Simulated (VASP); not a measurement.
CrO2: single point with PBEsol+U

The system is CrO2.

```
CELL_PARAMETERS angstrom
0.00000 2.33684 2.33684
2.33684 0.00000 2.33684
2.33684 2.33684 0.00000
ATOMIC_POSITIONS crystal
Cr 0.00000 0.00000 0.00000
O 0.25000 0.25000 0.25000
O 0.75000 0.75000 0.75000
```

Measurements of this composition are mostly on another form, of space group No. 136.

```json
{
  "Program": "VASP 6.6.1",
  "Task": "single point",
  "Functional": "PBEsol",
  "Potentials or basis": "VASP PAW PBE potentials, release 64 (Cr_pv, O)",
  "Cutoff": "520 eV",
  "k mesh": "7 × 7 × 7",
  "Occupations": "gaussian, width 0.05 eV",
  "Spin": "collinear spin, ferromagnetic start",
  "Starting moments": "[3.0, 0.0, 0.0] μB",
  "Fixed moment": "4 μB",
  "Hubbard terms": "Cr d U = 5 eV",
  "Further INCAR settings": "ALGO = Fast; EDIFF = 1e-07"
}
```

```json
{
 "Pressure": "38.8 GPa",
 "Net moment": "4.00 μB per cell",
 "Site moments": "Cr +3.24; O +0.29 μB",
 "Valence electrons inside the program's atomic spheres": "Cr 10.76; O 4.98"
}
```

Eigenvalues of the final occupation matrices:
| site | spin | trace | eigenvalues |
| --- | --- | --- | --- |
| site 1 d | 1 | 3.66 | 0.59 0.59 0.59 0.95 0.95 |
| site 1 d | 2 | 0.47 | 0.04 0.04 0.13 0.13 0.13 |

Run time: 29 s on 1 thread of Intel(R) Xeon(R) Platinum 8488C (Sapphire Rapids) (shared host), peak memory 0.17 GiB.

Caveat: the pressure on the cell as given is tens of GPa; the PAW data sets were made with another functional, which shifts forces and pressure a little; the total moment is fixed, so each spin has its own Fermi level; a cell with one magnetic atom can't hold antiferromagnetic order, which such compounds often take. The state reached can hang on the start; a lower one may exist.
